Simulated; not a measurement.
The cell is In2AsN as one 8-atom ordering (Pmn2_1) on the zincblende lattice; cell and atoms were relaxed with r2SCAN. The symmetry is Pmn2_1 (No. 31, orthorhombic); conventional cell a = 3.890 Å, b = 7.990 Å, c = 5.421 Å, 21.06 Å³ an atom. Around N lie 4 In at 2.17–2.25 Å; around In lie 3 N at 2.19–2.25 Å and 1 As at 2.64 Å; around As lie 4 In at 2.59–2.64 Å; around In lie 1 N at 2.17 Å and 3 As at 2.59–2.62 Å.

```cif
data_structure
_symmetry_space_group_name_H-M 'Pmn2_1'
_symmetry_Int_Tables_number 31
_cell_length_a 3.8897
_cell_length_b 7.9899
_cell_length_c 5.4209
_cell_angle_alpha 90.000
_cell_angle_beta 90.000
_cell_angle_gamma 90.000
_cell_volume 168.48
loop_
_atom_site_label
_atom_site_type_symbol
_atom_site_symmetry_multiplicity
_atom_site_Wyckoff_symbol
_atom_site_fract_x
_atom_site_fract_y
_atom_site_fract_z
_atom_site_occupancy
N1 N 2 a 0.00000 0.40052 0.99633 1
In1 In 2 a 0.50000 0.40891 0.20543 1
As1 As 2 a 0.00000 0.85854 0.99270 1
In2 In 2 a 0.50000 0.83891 0.30554 1
```

The questions ask for values computed with an electronic-structure code on this geometry. These are computed values for a non-magnetic cell that may be hypothetical; none is a measurement.

Given (6×4×6 mesh): PBE gives no gap: the lowest nominally empty band dips 0.16 eV below the top of the last filled one (its bottom at Γ–X (0.20 of the way from Γ), the top at Y), so the cell is a metal or semimetal at this level.

Q: How does the gap change from PBE to PBE+SOC (6×4×6)?

A: PBE+SOC gives no gap: the lowest nominally empty band dips 0.16 eV below the top of the last filled one (its bottom at Γ–X (0.20 of the way from Γ), the top at Y), so the cell is a metal or semimetal at this level.

Q: Estimate the gap with r2SCAN on 6×4×6.

A: r2SCAN gives no gap: the lowest nominally empty band dips 0.08 eV below the top of the last filled one (its bottom at Γ–X (0.20 of the way from Γ), the top at Y), so the cell is a metal or semimetal at this level.

Q: What do these levels agree on?

A: No level opens a gap, but no hybrid is among them, and semilocal functionals can close a real gap.

Only the levels marked +SOC include spin-orbit coupling.

Where an edge lies off the special points, it is a point of the mesh or the k point where a search put PBE's edge or least direct gap, reused for the other functionals, whose own edges may lie a little apart.

Run times: 5 timed runs behind this (inputs of 8 atoms) needed 24 s to 2.1 min of wall time each (median 84 s), on 4 threads of Arm Neoverse V2. Among them: r2SCAN single point, 24 s; PBE band structure, 26 s; PBE relaxation, 84 s; r2SCAN relaxation, 85 s. Launch command: `dft run input.yaml --threads 4 --pin off --max-ram 6451MiB --backend cpu --events-out ev --progress --plain --runs-dir out`. The times give a sense of scale, and aren't a controlled comparison. The hosts were shared, so the times are rough. The program was a development build.
